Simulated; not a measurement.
Na2Te in the antifluorite structure, relaxed with r2SCAN in a plane-wave code: space group Fm-3m (No. 225), cubic; a = 7.278 Å in the conventional setting, 32.13 Å³ an atom. Around Te lie 8 Na at 3.15 Å; around Na lie 4 Te at 3.15 Å. The cell was then strained (x, y and z are the cube axes), with the atoms relaxed again; stress is positive in compression. The values are computed, spin-unpolarised, and not measurements.

- Uniaxial -1.44 % along x, other directions held: r2SCAN's stress changes by +0.53 GPa along the strain and +0.20 GPa across it.
- Isotropic -1.0 % on every length: the pressure changes by +0.67 GPa, and the HSE06 gap (Γ) goes from 2.886 to 2.976 eV.
- Uniaxial strain of +2.05 % along [111], atoms relaxed: the xy stress changes by -0.172 GPa.

Q: Estimate C₁₁, C₁₂ and the bulk modulus from the uniaxial step.

A: With compression positive, C₁₁ ≈ −Δσ∥/ε = (-0.53)/(-0.0144) = 37 GPa and C₁₂ ≈ (-0.20)/(-0.0144) = 14 GPa; B = (C₁₁ + 2C₁₂)/3 = 22 GPa. A one-sided step carries third-order terms: it reads high by some per cent.

Q: What bulk modulus does the isotropic step give?

A: Δ ln V = 3 ln(0.9900) = -0.0302, so B ≈ −ΔP/Δ ln V = 22 GPa, against 22 GPa from C₁₁ and C₁₂; one-sided steps of finite size carry third-order terms.

Q: Give the volume deformation potential of that gap and its pressure coefficient.

A: a_V = ΔE_g/Δ ln V = (+0.090)/(-0.0302) = -2.98 eV; dE_g/dP = −a_V/B = +134 meV/GPa, with HSE06's gap and r2SCAN's modulus.

Q: Estimate C₄₄.

A: A strain ε along [111] has ε_xy = ε/3 = +0.00683, an engineering shear of 2ε/3, so C₄₄ ≈ −Δσ_xy/(2ε/3) = 13 GPa, atoms relaxed.

Spin-orbit coupling is left out, which matters wherever the heavy atoms make up the band edges.

The meshes of the hybrids are coarse, so their gaps aren't converged to the digits shown.

Wall-clock times with 3 atoms in the input: r2SCAN single point (4 runs), 4.9 to 6.3 s each on 2 to 4 threads; HSE06 single point (2 runs), 69 s each on 2 threads. They ran on Arm Neoverse N1. Launch command of the longest: `dft run input.yaml --threads 2 --pin off --max-ram 2211MiB --backend cpu --events-out ev --progress --plain --runs-dir out`. The times give a sense of scale, and aren't a controlled comparison. The hosts were shared, and the program was a development build.
